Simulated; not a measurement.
## Ba2CoSi2O7: Contact hyperfine fields

Cell: a COD entry whose atoms were relaxed with PBE, the cell held.

```
CELL_PARAMETERS angstrom
8.17090 0.00000 0.00000
0.00000 8.17090 0.00000
0.00000 0.00000 5.33740
ATOMIC_POSITIONS crystal
Ba 0.33515 0.16485 0.00898
Ba 0.16485 0.66485 0.99102
Ba 0.66485 0.83515 0.00898
Ba 0.83515 0.33515 0.99102
Co 0.00000 0.00000 0.50000
Co 0.50000 0.50000 0.50000
Si 0.63769 0.13769 0.54089
Si 0.13769 0.36231 0.45911
Si 0.36231 0.86231 0.54089
Si 0.86231 0.63769 0.45911
O 0.50000 0.00000 0.63870
O 0.00000 0.50000 0.36130
O 0.80626 0.07788 0.68224
O 0.07788 0.19374 0.31776
O 0.19374 0.92212 0.68224
O 0.92212 0.80626 0.31776
O 0.30626 0.42212 0.31776
O 0.57788 0.30626 0.68224
O 0.69374 0.57788 0.31776
O 0.42212 0.69374 0.68224
O 0.64032 0.14032 0.23975
O 0.14032 0.35968 0.76025
O 0.35968 0.85968 0.23975
O 0.85968 0.64032 0.76025
```

Sites (sets of like atoms) are named by element and the number of their first atom in this list.

All values are calculated (DFT, PBE+U (U = 2.4 eV on Co d), plane waves and PAW, scalar-relativistic, collinear spin, 420 eV cutoff, Γ-centred 3×3×4 k-points, Fermi–Dirac smearing 0.02 eV), not measured. Start moments as typed (μB): 0 0 0 0 3 -3 0 0 0 0 0 0 0 0 0 0 0 0 0 0 0 0 0 0 by atom.

B_c = (2μ₀/3)μB(ρ↑ − ρ↓), with the spin density averaged over the Thomson radius around the nucleus, 7.77 T per e/Å³, positive along the up direction of the run. The valence column is what the valence and semicore waves of the PAW files give as listed; the rest comes from solving these waves and the inner shells again in each spin's potential.

(1) What moments and contact fields does each site carry?

## Answers

(1) The cell's net moment is 0.00 μB. One atom of each set is listed; on Co and O13 some atoms of the set carry the same values with the opposite sign.

```
site  atom  m (μB)  B_c (T)  valence column (T)  rest (T)
  Ba     1    0.00      0.0                 0.0       0.0
  Co     5    2.44    -21.5                30.2     -51.7
  Si     7    0.00      0.0                 0.0       0.0
 O11    11    0.00      0.0                 0.0       0.0
 O13    13    0.04      2.9                 3.4      -0.5
 O21    21    0.00      0.0                 0.0       0.0
```

On Co the field amounts to -8.8 T per μB of the site's moment: core polarisation sets it against the moment.

At this cell the PBE+U pressure is 5 GPa, so with PBE+U the cell would grow if it were relaxed. The magnetic order is the one that the run reached from its start moments, not necessarily the measured one. Semilocal functionals underestimate core polarisation, so for a given moment the contact field on a magnetic ion comes out too small, by up to a factor of two. Orbital and dipolar fields are left out; they are small for half-filled shells and for d³ or d⁸ ions in regular octahedra, but can rival the contact field on other open-shell ions. The positions come from a relaxation that may have had another order of the moments. The zeros on Ba, Si, O11 and O21 can come from up and down neighbours that cancel in this order.

The run behind this (24 atoms in its input) took 2.8 min (wall time) on 4 threads of Arm Neoverse V2. Launch command: `dft run input.yaml --threads 4 --pin off --max-ram 8192MiB --backend cpu --events-out ev --progress --plain --runs-dir out`. The host was shared with other jobs. The program was a development build.
